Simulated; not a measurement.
Theory: DFT PBE, scalar-relativistic, plane waves, PAW, and for the lanthanide a 4f-in-core norm-conserving potential. All cells share a 690 eV cutoff and Γ-centred k meshes spaced at most about 0.3 Å⁻¹ (about 0.25 or finer for metals, 2π included). No spin polarisation.

Temperature and zero-point effects are left out.

Question: Which of these relaxed structures of Tm2MgC2 is the lowest in energy?
1.

Space group I4/mmm (No. 139). a = 3.526 Å, b = 3.526 Å, c = 13.746 Å, α = 90.00°, β = 90.00°, γ = 90.00°
```tsv
atom	site	symmetry	x	y	z
Tm	4e	4mm	0.5000	0.5000	0.1660
Mg	2a	4/mmm	0.0000	0.0000	0.0000
C	4e	4mm	0.5000	0.5000	0.3421
```

2.

Space group Immm (No. 71). a = 3.346 Å, b = 5.101 Å, c = 9.809 Å, α = 90.00°, β = 90.00°, γ = 90.00°
```
atom  site  symmetry       x       y       z
  Tm    4j       mm2  0.5000  0.0000  0.6746
  Mg    2a       mmm  0.0000  0.0000  0.0000
   C    4h       m2m  0.5000  0.3603  0.0000
```

3.

Space group P-3m1 (No. 164). a = 4.161 Å, b = 4.161 Å, c = 5.217 Å, α = 90.00°, β = 90.00°, γ = 120.00°
```
atom  site  symmetry       x       y       z
  Tm    2d       3m. 0.3333  0.6667  0.7172
  Mg    1a      -3m. 0.0000  0.0000  0.0000
   C    2d       3m. 0.3333  0.6667  0.2248
```

Answer: 1. The next of these, cell 3, lies 133 meV/atom higher. Counting C atoms around Mg and Tm (those within 1.25 times the shortest such distance or 1.15 times the sum of covalent radii, 1.27 where that leaves under three; the shortest distance is added where it exceeds 1.18 times the sum of covalent radii): cell 1 has Tm 5, Mg 2; cell 3 has Tm 5, Mg 6 from 2.7 Å; cell 2 has Tm 4, Mg 4. Cell 2 holds C–C pairs (shortest 1.42 Å) (bonds between like non-metal atoms; other contacts aren't counted). All come from invented guesses.

Cells relaxed within their symmetry can be saddle points. Some candidate types were left out of the draw beforehand, so a known form may be missing.

The lanthanide is trivalent by construction, without f bands, f moments or other valences.
